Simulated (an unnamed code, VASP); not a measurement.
**BAs: VASP beside the unnamed code**

File INCAR:

```
SYSTEM = BAs
  PREC = Accurate
  ENCUT = 600
  EDIFF = 1E-6
  ISMEAR = 0
  SIGMA = 0.1
  LREAL = .False.
  LASPH = .True.
  NELM = 100
  ALGO = Normal
  ISIF = 3
  LWAVE = .False.
  LCHARG = .False.
  GGA = PE
  IBRION = 2
  NSW = 90
  EDIFFG = -0.04
```

Contents of KPOINTS:

```
regular mesh
0
Gamma
  6 6 6
  0 0 0
```

Contents of POSCAR:

```
BAs
1.0
    0.0000000000      2.5230499400      2.5230499400
    2.5230499400      0.0000000000      2.5230499400
    2.5230499400      2.5230499400      0.0000000000
B As
1 1
Direct
    0.0000000000      0.0000000000      0.0000000000
    0.5000000000      0.5000000000      0.5000000000
```

Input for the unnamed code:

```yaml
crystal:
  lattice:
    - [0.0, 2.52304994, 2.52304994]
    - [2.52304994, 0.0, 2.52304994]
    - [2.52304994, 2.52304994, 0.0]
  atoms:
    - { symbol: B, position: [0.0, 0.0, 0.0] }
    - { symbol: As, position: [0.5, 0.5, 0.5] }
basis:
  ecutwfc: 420
kpoints:
  mp_grid: { grid: [6, 6, 6] }
hamiltonian:
  xc: pbe
scf:
  occupations: { method: gaussian, width: 0.1 }
  lower_state_search: "off"
output:
  forces: true
  stress: true
  eigenvalues: true
relax:
  adjacent_minimum: "off"
  f_tol: 0.04
  max_steps: 70
  cell: { stress_tol: 0.4 }
```

Change from the starting cell: species swapped into the YAs type (Fm-3m, No. 225).

Alike in both runs: task relaxation of cell and atoms; functional PBE; k mesh 6 × 6 × 6; occupations gaussian, width 0.1 eV; no spin polarisation.

```csv
,VASP,unnamed code
version,VASP 6.6.1,unnamed code
potentials or method,"VASP PAW PBE potentials, release 64 (B, As)","scalar-relativistic, plane waves, PAW"
plane-wave cutoff (eV),600,420
valence electrons in the cell,8,18
```

```tsv
	VASP	unnamed code	unnamed code less VASP
gap on the k mesh at the Fermi level, each at its own relaxed structure (eV)	none	none	-
relaxed volume (Å³/atom)	12.32	12.29	-0.028
relaxed cell length with the largest relative difference (Å)	3.267	3.264	-0.0025
energy change over the relaxation (meV/atom)	-281	-285	-3.2
```

A gap of «none» marks a metal or a gap that the smearing closes. The two sets of potentials don't hold the same shells in valence.

Caveats: the volume moved by over 15 % (VASP).

How long it took:

- unnamed code: 2.2 s of wall time on 1 thread of an Intel Xeon 6975P-C (Granite Rapids), started by `dft run input.yaml --threads 1 --pin off --max-ram 2048MiB --backend cpu --events-out ev --progress --plain --runs-dir out`.

Each run was timed once on a host shared with other jobs, which can slow it. The unnamed code's time covers its whole relaxation, of 6 steps. The unnamed code was a development build. These times show the scale of the cost.
